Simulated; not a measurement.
**SrCuO2 single point**

The input, for the program (plane waves, PAW):

```yaml
crystal:
  lattice:
    - [4.070206, 0.0, 3.543709]
    - [0.0, 4.070206, 0.0]
    - [4.070206, 0.0, -3.543709]
  atoms:
    - { symbol: Sr, position: [0.0, 0.5, 0.5] }
    - { symbol: Sr, position: [0.5, 0.5, 0.0] }
    - { symbol: Cu, position: [0.0, 0.0, 0.0], spin: 1.0 }
    - { symbol: Cu, position: [0.5, 0.0, 0.5], spin: 1.0 }
    - { symbol: O, position: [0.25, 0.0, 0.25] }
    - { symbol: O, position: [0.75, 0.0, 0.75] }
    - { symbol: O, position: [0.0, 0.5, 0.0] }
    - { symbol: O, position: [0.5, 0.5, 0.5] }
kpoints:
  mp_grid: { grid: [4, 5, 4], shift: [0, 0, 0] }
  band_path:
    path:
      - [0.0, 0.0, 0.0]
      - [0.0, 0.5, 0.0]
      - [0.5, 0.5, 0.5]
      - [0.0, 0.0, 0.0]
      - [0.5, 0.0, -0.5]
      - [0.5, 0.5, -0.5]
      - [1.0, 0.5, 0.0]
      - [0.5, 0.0, -0.5]
      - [0.0, 0.5, 0.0]
      - [0.5, 0.5, -0.5]
      - [0.5, 0.5, 0.5]
    npoints: 6
magnetization:
  spin_polarized: true
scf:
  occupations: { method: fermi_dirac }
  lower_state_search: "off"
  max_iter: 200
hamiltonian:
  pseudopotentials: { kind: paw }
  xc: pbe
  hubbard:
    sites: [{ species: Cu, l: d, u_eff: 3.39 }]
    projectors: all-electron-ortho-atomic
basis:
  ecutwfc: 420
  fft_grid_basis: typed
output:
  forces: true
  stress: true
  eigenvalues: true
  bader: true
  populations: true
  elf: true
  write_potential: true
  volumetric_format: npy
  dos:
    e_range: [-12, 8]
    de: 0.05
    projected: { site_lists: { Cu: [Cu], O: [O], Sr: [Sr] } }
checkpoint:
  read: saved_state
```

The saved state is an earlier solution for the same cell, perhaps on another mesh. The state carries no moments; the state need not be the lowest.

Parts of the output:

```
Sr: projections on atomic orbitals take those of the free atom [Ar 3d10] 4s2 4p6 5s2, of charge +0.00 (hamiltonian.pseudopotentials.projection_atoms); the dataset's partial waves leave at most 2.8e-6 of an orbital's norm unspanned inside its sphere
Cu: projections on atomic orbitals take those of the free atom [Ne] 3s2 3p6 3d10 4s1, of charge +0.00 (hamiltonian.pseudopotentials.projection_atoms); the dataset's partial waves leave at most 2.0e-6 of an orbital's norm unspanned inside its sphere
O: projections on atomic orbitals take those of the free atom [He] 2s2 2p4, of charge +0.00 (hamiltonian.pseudopotentials.projection_atoms); the dataset's partial waves leave at most 1.9e-8 of an orbital's norm unspanned inside its sphere
Pseudopotentials: kind: paw
Pseudopotential: Sr, paw, valence charge 10, recommended cutoff 420 eV (normal), Sr.paw
Pseudopotential: Cu, paw, valence charge 19, recommended cutoff 420 eV (normal), Cu.paw
Pseudopotential: O, paw, valence charge 6, recommended cutoff 420 eV (normal), O.paw
Functional definition: PBE
  exchange = pbe_x(kappa = kappa, mu = beta*pi^2/3)
  correlation = pbe_c(beta = beta)
Crystal: 8 atoms, lattice volume = 117.414 Å³
Basis set: ecut = 420 eV, 2299 PW (Γ), exchange–correlation on 80×60×80 points (8 copies of the dense FFT grid, shifted against one another)
Bands: 51, of which v1, the nominal top of the filled ones, is band 41 counted from 1 (40 counted from 0)
Symmetry: 16 space group operations
Space group: P4/mmm (ITA 123), of the structure as read, at distance tolerance 4.9e-5 Å
Magnetic group: BNS 123.339 (UNI 999), of the structure as read, at distance tolerance 4.9e-5 Å
k-points: 21 of 80
Initial density: read from a saved state, or passed on in memory by an earlier SCF of this step, an earlier step, the calling program or the single point that the run made first
Starting moments: Σ|m| = 2 μB on 2 of 8 sites; this step starts from the density that it was given
Functional: x = pbe(κ = 0.804, μ = 0.2195), c = pbe(β = 0.0667)
SCF iter   1: F=—  Δρ=1.02e-2  dr2=1.96e-2  dr2_m=2.58e-2  M=-0.002 μB ∫|m|=0.035 μB
SCF iter   2: F=—  Δρ=7.21e-3  dr2=8.49e-3  dr2_m=1.27e-2  M=-0.002 μB ∫|m|=0.019 μB
SCF iter   3: F=—  Δρ=3.35e-3  dr2=1.21e-3  dr2_m=6.22e-3  M=-0.000 μB ∫|m|=0.012 μB
SCF iter   4: F=—  Δρ=1.73e-3  dr2=2.06e-4  dr2_m=3.06e-3  M=0.000 μB ∫|m|=0.009 μB
SCF iter   5: F=—  Δρ=1.23e-3  dr2=1.01e-4  dr2_m=1.51e-3  M=0.000 μB ∫|m|=0.007 μB
SCF iter   6: F=—  Δρ=8.68e-4  dr2=3.04e-5  dr2_m=7.46e-4  M=-0.000 μB ∫|m|=0.005 μB
SCF iter   7: F=—  Δρ=6.04e-4  dr2=1.15e-5  dr2_m=3.68e-4  M=-0.000 μB ∫|m|=0.004 μB
SCF iter   8: F=—  Δρ=2.06e-4  dr2=1.15e-4  dr2_m=1.00e-6  M=-0.000 μB ∫|m|=0.001 μB
SCF iter   9: F=—  Δρ=2.16e-5  dr2=2.61e-6  dr2_m=1.33e-7  M=-0.000 μB ∫|m|=0.001 μB
SCF iter  10: F=—  Δρ=1.29e-5  dr2=1.43e-6  dr2_m=4.23e-8  M=-0.000 μB ∫|m|=0.000 μB
SCF iter  11: F=—  Δρ=4.40e-6  dr2=2.13e-7  dr2_m=2.56e-9  M=-0.000 μB ∫|m|=0.000 μB
SCF iter  12: F=-22610.6775 eV  Δρ=4.35e-6  dr2=6.42e-8  dr2_m=4.92e-10  M=-0.000 μB ∫|m|=0.000 μB
SCF iter  13: F=-22610.6775 eV  Δρ=1.47e-6  dr2=6.18e-9  dr2_m=3.39e-10  M=-0.000 μB ∫|m|=0.000 μB
SCF iter  14: F=-22610.6775 eV  Δρ=4.44e-7  dr2=4.00e-10  dr2_m=1.10e-10  M=-0.000 μB ∫|m|=0.000 μB
SCF iter  15: F=-22610.6775 eV  Δρ=4.66e-7  dr2=3.87e-10  dr2_m=1.66e-11  M=-0.000 μB ∫|m|=0.000 μB
Magnetization:  0.0000 μB (41.0000 up, 41.0000 down)
Absolute magnetization: 0.0000 μB (∫|ρ↑−ρ↓|, with the PAW one-centre terms)
Spin contamination: 0.0000 ħ² per cell (⟨S²⟩ above its minimum at these occupations)
Per-site moments (μB) at R_I (Å): [(6.309e-8, 1.1131), (6.309e-8, 1.1131), (-3.408e-6, 0.8395), (-3.408e-6, 0.8395), (-8.357e-7, 0.8395), (-8.357e-7, 0.8395), (-9.573e-7, 0.8395), (-9.573e-7, 0.8395)]
Free energy (F): -22610.6775 eV
Harris-Foulkes:  -22610.6775 eV  (|F-HF|=4.11e-10)
Internal energy: -22610.6229 eV  (E = F + TS)
E sigma→0 (E₀):  -22610.6502 eV
Entropy (-TS):   -0.0546 eV (-6.827 meV/atom)
Fermi energy:    8.4796 eV
--- Per-component energies (eV) ---
  E_band       = -1133.1396
  E_kinetic    = 1779.4622
  E_local      = -13501.1077  (includes V_loc(G=0)·N_el)
  E_nonlocal   = 1384.5732
  E_hartree    = 5648.4481
  E_xc         = -818.2283
  E_vxc        = -928.0790  (∫ρ·V_xc dr)
  E_hubbard    = 1.3078  (on-site DFT+U / exact-exchange correction)
  E_vhub       = -29.7104  (the Hubbard potential's part of the band-sum identity)
  E_paw        = -9350.7392  (= ΣΔE_a)
  E_vpaw       = -1135.1868  (= ΣTr[D̂ρ^β])
  E_aug_tail   = 0.0102  (compensation charges beyond the density's cutoff)
  E_ewald      = -7754.3493
  E_smearing   = -0.0546  (= −TS)
--- Stress (GPa, compression-positive) ---
       -7.5300       0.0000       0.0000
        0.0000      -8.3936       0.0000
        0.0000       0.0000      -4.3531
  P = ⅓ Tr σ = -6.7589 GPa (-67.589 kbar)
--- Löwdin populations: 8 sites ---
  site symbol       q [e]    m [muB]
     0     Sr      8.3393     0.0000
     1     Sr      8.3393     0.0000
     2     Cu     18.1492     0.0000
     3     Cu     18.1492     0.0000
     4      O      7.0709     0.0000
     5      O      7.0709     0.0000
     6      O      7.0696     0.0000
     7      O      7.0696     0.0000
  spilling = 0.0090 (of n_electrons = 82.0000)
```

Absolute energies hang on the potentials; compare differences alone.

Origin: a known structure type with other elements, at an estimated volume, so it need not be a known compound. Caveats: the k mesh is coarse if the cell is a metal.

The run behind this (8 atoms in its input) took 99 s (wall time) on one thread (processor not recorded). The program was a development build.
